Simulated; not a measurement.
Method: DFT PBE, scalar-relativistic, plane waves, PAW. Settings: cutoff 420 eV, Γ-centred meshes spaced at most about 0.3 Å⁻¹ (2π included), Gaussian smearing. No spin polarisation in the final relaxations.

All energies are static (0 K, no zero-point motion). All come from trial cells, and lower structures may exist.

Problem. Which of these relaxed structures of Al2BN3 is the lowest in energy?
1.

Space group P-62m (No. 189). a = 5.101 Å, b = 5.101 Å, c = 8.231 Å, α = 90.00°, β = 90.00°, γ = 120.00°
```tsv
atom	site	symmetry	x	y	z
Al	1b	-62m	0.0000	0.0000	0.5000
Al	2c	-6..	0.3333	0.6667	0.0000
Al	1a	-62m	0.0000	0.0000	0.0000
B	2d	-6..	0.3333	0.6667	0.5000
N	3f	m2m	0.6669	0.0000	0.0000
N	3g	m2m	0.3817	0.0000	0.5000
```

2.

Space group P3m1 (No. 156). a = 2.967 Å, b = 2.967 Å, c = 14.406 Å, α = 90.00°, β = 90.00°, γ = 120.00°
```json
{"atom": "Al", "site": "1a", "symmetry": "3m.", "x": "0.0000", "y": "0.0000", "z": "0.6649"}
{"atom": "Al", "site": "1c", "symmetry": "3m.", "x": "0.6667", "y": "0.3333", "z": "0.1648"}
{"atom": "Al", "site": "1c", "symmetry": "3m.", "x": "0.6667", "y": "0.3333", "z": "0.4859"}
{"atom": "Al", "site": "1c", "symmetry": "3m.", "x": "0.6667", "y": "0.3333", "z": "0.8438"}
{"atom": "B", "site": "1a", "symmetry": "3m.", "x": "0.0000", "y": "0.0000", "z": "0.0130"}
{"atom": "B", "site": "1a", "symmetry": "3m.", "x": "0.0000", "y": "0.0000", "z": "0.3340"}
{"atom": "N", "site": "1a", "symmetry": "3m.", "x": "0.0000", "y": "0.0000", "z": "0.1185"}
{"atom": "N", "site": "1a", "symmetry": "3m.", "x": "0.0000", "y": "0.0000", "z": "0.4395"}
{"atom": "N", "site": "1a", "symmetry": "3m.", "x": "0.0000", "y": "0.0000", "z": "0.7956"}
{"atom": "N", "site": "1c", "symmetry": "3m.", "x": "0.6667", "y": "0.3333", "z": "0.2972"}
{"atom": "N", "site": "1c", "symmetry": "3m.", "x": "0.6667", "y": "0.3333", "z": "0.6166"}
{"atom": "N", "site": "1c", "symmetry": "3m.", "x": "0.6667", "y": "0.3333", "z": "0.9762"}
```

3.

Space group P6_3/mmc (No. 194). a = 2.969 Å, b = 2.969 Å, c = 27.640 Å, α = 90.00°, β = 90.00°, γ = 120.00°
```json
{"atom": "Al", "site": "4f", "symmetry": "3m.", "x": "0.6667", "y": "0.3333", "z": "0.0814"}
{"atom": "B", "site": "2c", "symmetry": "-6m2", "x": "0.6667", "y": "0.3333", "z": "0.7500"}
{"atom": "N", "site": "4e", "symmetry": "3m.", "x": "0.0000", "y": "0.0000", "z": "0.0815"}
{"atom": "N", "site": "2b", "symmetry": "-6m2", "x": "0.0000", "y": "0.0000", "z": "0.7500"}
```

4.

Space group P-6m2 (No. 187). a = 3.115 Å, b = 3.115 Å, c = 12.880 Å, α = 90.00°, β = 90.00°, γ = 120.00°
| atom | site | symmetry | x | y | z |
| --- | --- | --- | --- | --- | --- |
| Al | 1b | -6m2 | 0.0000 | 0.0000 | 0.5000 |
| Al | 1c | -6m2 | 0.3333 | 0.6667 | 0.0000 |
| Al | 2h | 3m. | 0.3333 | 0.6667 | 0.3215 |
| B | 2g | 3m. | 0.0000 | 0.0000 | 0.8329 |
| N | 1a | -6m2 | 0.0000 | 0.0000 | 0.0000 |
| N | 2g | 3m. | 0.0000 | 0.0000 | 0.3233 |
| N | 2h | 3m. | 0.3333 | 0.6667 | 0.8356 |
| N | 1d | -6m2 | 0.3333 | 0.6667 | 0.5000 |

Solution. 2. It has Al and B ordered on wurtzite sites, space group P3m1 (No. 156); the next, 1, with space group P-62m (No. 189), lies 0.35 eV/atom higher. Counting N atoms around Al and B (those within 1.25 times the shortest such distance or 1.15 times the sum of covalent radii; a plus sign parts nearer from farther groups), the lowest has Al 4, B 1+3 and the next has Al 3, B 3.

No dispersion correction is applied, so the spacing and binding between layers, chains or molecules are poorly described (P-62m, P6_3/mmc), and this can change margins and order among such cells. Cells relaxed within their symmetry can be saddle points. Some candidate types were left out of the draw beforehand, so a known form may be missing.

Cost: 4 of the runs behind this (PBE cell relaxation; inputs of 12 atoms) took 11 to 39 s of wall time each, on one thread of Intel Xeon 6975P-C (Granite Rapids). Launch command: `dft run input.yaml --threads 1 --pin off --max-ram 2560MiB --backend cpu --events-out ev --progress --plain --runs-dir out`. The hosts were shared with other jobs. The program was a development build.
